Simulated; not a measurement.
The elements of this relaxed trial crystal are hidden behind letters.

```
lattice vectors (Å)
   4.8087    0.0000    0.0000
   0.0000    4.8087    0.0000
   0.0000    0.0000    4.8087
fractional positions
X 0.0000 0.0000 0.5000
X 0.0000 0.5000 0.0000
X 0.5000 0.0000 0.0000
Z 0.5000 0.5000 0.5000
Q 0.2569 0.2569 0.2569
Q 0.2569 0.7431 0.7431
Q 0.7431 0.2569 0.7431
Q 0.7431 0.7431 0.2569
```

These are results of DFT PBE, scalar-relativistic, plane waves, PAW, not measurements. The final run on the 8-atom cell used 420 eV, a Γ-centred 6×6×6 mesh, 0.02 eV smearing and no spin polarisation.

```
Space group                              : P-43m (No. 215)
Conventional cell                        : a = 4.809 Å
Volume per atom                          : 13.90 Å³
Density                                  : 3.89 g/cm³
Formation energy                         : −1.247 eV/atom
Gap on the 6×6×6 mesh of the 8-atom cell : 1.94 eV
```

Energies are uncorrected and count from the elements' standard states at the same level.

Question: X is a d-block element of period 4, Z is a p-block element of period 4 and Q is a p-block element of period 2. Which elements are they?

Answer: X = Sc, Z = Ga, Q = N, so the formula is Sc3GaN4. Density times volume gives a mean mass of 3.89 × 13.90/1.6605 = 32.6 u per atom, and this set has 32.6 u. Around Sc lie 4 N at 2.10 Å; around Ga lie 4 N at 2.02 Å; N has 1 Ga at 2.02 Å and 3 Sc at 2.10 Å. Other sets within the hints have nearly the same mass, so mass alone doesn't settle it; this one was computed.

Kohn–Sham gaps at this level usually fall short of measured ones. Symmetry constrained the relaxation, so the result can be a saddle point. Another cell of Sc3GaN4 relaxed alike, in P4/mmm, lies 131 meV/atom lower, so this cell isn't the stable form at this level.

Wall-clock times with 8 atoms in the input, where recorded: PBE single point, 2.4 s; PBE cell relaxation (3 runs), 11 to 23 s each. They ran on one thread of Intel Xeon 6975P-C (Granite Rapids). Launch command: `dft run input.yaml --threads 1 --pin off --max-ram 2560MiB --backend cpu --events-out ev --progress --plain --runs-dir out`. This isn't a like-for-like benchmark. The hosts were shared, and the program was a development build.
